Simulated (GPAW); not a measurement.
Runs of GPAW 26.7.0 on HoS. It takes space group Fm-3m (No. 225, cubic). The conventional cell has a = 5.461 Å, b = 5.461 Å, c = 5.461 Å, α = 90.00°, β = 90.00°, γ = 90.00°. Around Ho (site symmetry m-3m) lie 6 S at 2.73 Å. S (site symmetry m-3m) has 6 Ho at 2.73 Å as nearest neighbours. The cell comes from a database or a generator and needn't be the stable form of this composition.

```csv
level,potentials or basis,spin,U,fixed moment (μB),gap on the mesh (eV),pressure (GPa),moment (μB)
LDA+U,"the program's PAW data sets (release 1.2.1) made for this functional, pw","collinear, ferromagnetic start",Ho f U = 3.5 eV,-,none,2.4,3.31
PBE+U,"GPAW PAW data sets (gpaw-data 1.2.1), pw","collinear, ferromagnetic start",Ho f U = 5 eV,-,none,(b),3.31
PBE+U,"GPAW PAW data sets (gpaw-data 1.2.1), pw","collinear, ferromagnetic start",Ho f U = 1.5 eV,-,none,6.6,3.36
PBE+U,"GPAW PAW data sets (gpaw-data 1.2.1), pw","collinear, ferromagnetic start",Ho f U = 5 eV,4.0,-,7.5,4.00
PBE+U,"GPAW PAW data sets (gpaw-data 1.2.1), pw",off,Ho f U = 5 eV,-,none,9.8,-
LDA+U,"the program's PAW data sets (release 1.2.1) made for this functional, pw","collinear, random start",Ho f U = 4 eV,-4.54,-,(a),4.54
```

Alike in all rows: task single point from a typed occupation; cell as given; k mesh 6 × 6 × 6; cutoff (eV) 600; smearing gaussian 0.05 eV.

Problem. Fill in the values left out.

Solution. (a) -1.7; (b) 11.1.

Caveats: the cutoff is short for stress and forces, so pressures can be off by a GPa or more; one-centre terms of the f shell are cut off; the magnetic or orbital state may not be the lowest (some runs); spin-orbit coupling is left out, which moves the levels of the heavy elements (some runs); the total moment is fixed, so each spin has its own Fermi level (some runs); U without spin polarisation on a metal has little footing (some runs).

A k mesh can miss the band edges, and the runs leave out spin-orbit coupling on Ho.

A gap of «none» marks a metal or a gap under the smearing width.

Run times: 6 timed runs behind this (inputs of 2 atoms) took 13 to 73 s of wall time each (median 44 s), on one thread of Intel Xeon 6975P-C (Granite Rapids) or Intel Xeon Platinum 8488C (Sapphire Rapids). The hosts were shared with other jobs.
